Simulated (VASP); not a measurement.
Wanted: the native input for a VASP 6.6.1 run.

```yaml
Task: relaxation of the atoms
Functional: LDA
Potentials_or_basis: VASP PAW LDA potentials, release 64 (N)
Cutoff: 520 eV
k_mesh: 1 × 1 × 1
Occupations: gaussian, width 0.01 eV
Spin: no spin polarisation
Dipole_correction: no
Further_INCAR_settings: ALGO = Normal; EDIFF = 1e-06; IBRION = 2; EDIFFG = -0.001; NSW = 80
```

The structure of N2 lies in POSCAR:

```
N
1.0
   11.0000000000      0.0000000000      0.0000000000
    0.0000000000     11.5000000000      0.0000000000
    0.0000000000      0.0000000000     12.0000000000
N
2
Direct
    0.5000000000      0.5000000000      0.4541666667
    0.5000000000      0.5000000000      0.5458333333
```

The input as run:

INCAR

```
SYSTEM = N
PREC = Accurate
ENCUT = 520
EDIFF = 1E-6
ISMEAR = 0
SIGMA = 0.01
LREAL = .False.
LASPH = .True.
NELM = 100
ALGO = Normal
ISIF = 2
LWAVE = .False.
LCHARG = .False.
GGA = CA
IBRION = 2
NSW = 80
EDIFFG = -0.001
```

KPOINTS

```
regular mesh
0
Gamma
  1 1 1
  0 0 0
```

Potentials or basis: VASP PAW LDA potentials, release 64 (N).

Launch:

```console
$ cat potpaw_LDA.64/N/POTCAR > POTCAR
$ mpirun -np 1 vasp_gam > vasp.out
```

Results of the run:

* Energy gained by relaxing: 0.3 meV/atom
* Ionic steps: 12
* Gap between the frontier levels: 8.09 eV

Caveat: the standard files for N, O and F lose accuracy on very short bonds.

Run time: 3.4 min on 1 thread of Intel(R) Xeon(R) Platinum 8259CL CPU @ 2.50GHz (Skylake/Cascade Lake), on a shared host, peak memory 0.81 GiB.
